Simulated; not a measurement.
**MnAl2O4, one structure, two calculations**

Cell: a computed structure from the Materials Project (it need not be an observed phase) whose atoms were relaxed with PBE, the cell held.

```
CELL_PARAMETERS angstrom
0.00000 4.09332 4.09332
4.09332 0.00000 4.09332
4.09332 4.09332 0.00000
ATOMIC_POSITIONS crystal
Mn 0.25000 0.25000 0.25000
Mn 0.00000 0.00000 0.00000
Al 0.62500 0.62500 0.12500
Al 0.12500 0.62500 0.62500
Al 0.62500 0.62500 0.62500
Al 0.62500 0.12500 0.62500
O 0.39079 0.39079 0.39079
O 0.85921 0.42236 0.85921
O 0.82764 0.39079 0.39079
O 0.39079 0.39079 0.82764
O 0.85921 0.85921 0.85921
O 0.39079 0.82764 0.39079
O 0.85921 0.85921 0.42236
O 0.42236 0.85921 0.85921
```

Sites (sets of like atoms) are named by element and the number of their first atom in this list.

First run. Level of theory: DFT, PBE, plane waves and PAW, scalar-relativistic, collinear spin, 420 eV cutoff, Γ-centred 5×5×5 k-points, Fermi–Dirac smearing 0.02 eV. Start moments as typed (μB): -5 5 0 0 0 0 0 0 0 0 0 0 0 0 by atom.

```csv
site,atom,V_zz (10²¹ V/m²),η,m (μB)
Mn,1,0.00,–,-3.83
Al,3,-1.16,0.00,0.00
O,7,-0.49,0.00,-0.05
```

Second run. The same atoms and settings, except that a Hubbard term is added (U = 3.9 eV on Mn d).

(1) Given the first result, estimate the second.

## Answers

(1) 

```tsv
site	atom	V_zz	η	change of V_zz	m (μB)
Mn	1	0.00	–	0.00	-3.96
Al	3	-1.15	0.00	+0.01	0.00
O	7	-0.83	0.00	-0.34	-0.03
```

The largest change of V_zz is on O, from -0.49 to -0.83. In per cent, |V_zz| changes by -1 on Al (all sites that start above 0.5). The absolute magnetisation of the cell goes from 9.8 to 9.9 μB.

The magnetic order is the one that the run reached from its start moments, not necessarily the measured one.
For the first run: At this cell the PBE pressure is 5 GPa, so with PBE the cell would grow if it were relaxed. The entry's cell may itself be off.
For the second run: At this cell the PBE+U pressure is 8 GPa, so with PBE+U the cell would grow if it were relaxed. The entry's cell may itself be off. The largest force is 0.3 eV/Å, so the atoms aren't at the calculated equilibrium and relaxing them would move these values.

Of two timed runs behind this (inputs of 14 atoms), the shorter took 37 s of wall time and the longer 39 s, on one thread of Arm Neoverse V1. Launch command: `dft run input.yaml --threads 1 --pin off --max-ram 3072MiB --backend cpu --events-out ev --progress --plain --runs-dir out`. The hosts were shared, and the program was a development build.
